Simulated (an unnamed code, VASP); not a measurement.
# Ni: VASP beside the unnamed code

The input INCAR:

```
SYSTEM = Ni
PREC     = Accurate       ! precision mode
ENCUT    = 600            ! plane-wave cutoff, eV
EDIFF    = 1E-7           ! SCF threshold, eV
ISMEAR   = -1             ! smearing method
SIGMA    = 0.1            ! smearing width, eV
LREAL    = .FALSE.        ! projectors in reciprocal space
LASPH    = .TRUE.         ! aspherical terms in the spheres
NELM     = 100            ! most SCF steps
ALGO     = Normal         ! electronic algorithm
ISIF     = 3              ! what is computed and relaxed
LWAVE    = .FALSE.        ! write WAVECAR
LCHARG   = .FALSE.        ! write CHGCAR
GGA      = PS             ! functional
IBRION   = 2              ! ionic algorithm
NSW      = 80             ! ionic steps
EDIFFG   = -0.01          ! ionic threshold
```

Contents of KPOINTS:

```
regular mesh
0
G
  16 16 16
  0 0 0
```

The input POSCAR:

```
Ni
1.0
   -1.3984527048      1.3984527048      1.3984527048
    1.3984527048     -1.3984527048      1.3984527048
    1.3984527048      1.3984527048     -1.3984527048
Ni
1
Direct
    0.0000000000      0.0000000000      0.0000000000
```

Input for the unnamed code:

```yaml
crystal:
  lattice:
    - [-1.3984527048, 1.3984527048, 1.3984527048]
    - [1.3984527048, -1.3984527048, 1.3984527048]
    - [1.3984527048, 1.3984527048, -1.3984527048]
  atoms:
    - { symbol: Ni, position: [0.0, 0.0, 0.0] }
hamiltonian:
  xc: pbesol
  pseudopotentials:
    kind: paw
    paw:
      Ni: "pseudopotentials/Ni.paw"
basis:
  ecutwfc: 420
  fft_grid_basis: typed
kpoints:
  mp_grid: { grid: [16, 16, 16], shift: [0, 0, 0] }
magnetization:
  spin_polarized: false
scf:
  occupations: { method: fermi_dirac, width: 0.1 }
relax:
  max_steps: 60
  f_tol: 0.01
  cell: {}
```

The cell was built by a generator and needn't be a form met in nature.

Alike in both runs: task relaxation of cell and atoms; functional PBEsol; k mesh 16 × 16 × 16; occupations fermi-dirac, width 0.1 eV; no spin polarisation.

|  | VASP | unnamed code |
| --- | --- | --- |
| version | VASP 6.6.1 | unnamed code |
| potentials or method | VASP PAW PBE potentials, release 64 (Ni) | plane waves (420 eV) with PAW, scalar-relativistic |
| plane-wave cutoff (eV) | 600 | 420 |
| valence electrons in the cell | 10 | 18 |

```tsv
	VASP	unnamed code	unnamed code less VASP
relaxed volume (Å³/atom)	10.41	10.41	+0.002
relaxed cell length with the largest relative difference (Å)	2.383	2.383	+0.0002
energy change over the relaxation (meV/atom)	-17	-17	+0.2
```

The two sets of potentials don't hold the same shells in valence. The unnamed code warned: «pseudo_functional_mismatch».

Caveats: the PAW data sets were made with another functional, which shifts forces and pressure a little (VASP); the run has no spin polarisation. Spin polarisation is off, so any magnetic state and its effect on volume and gap are missing.
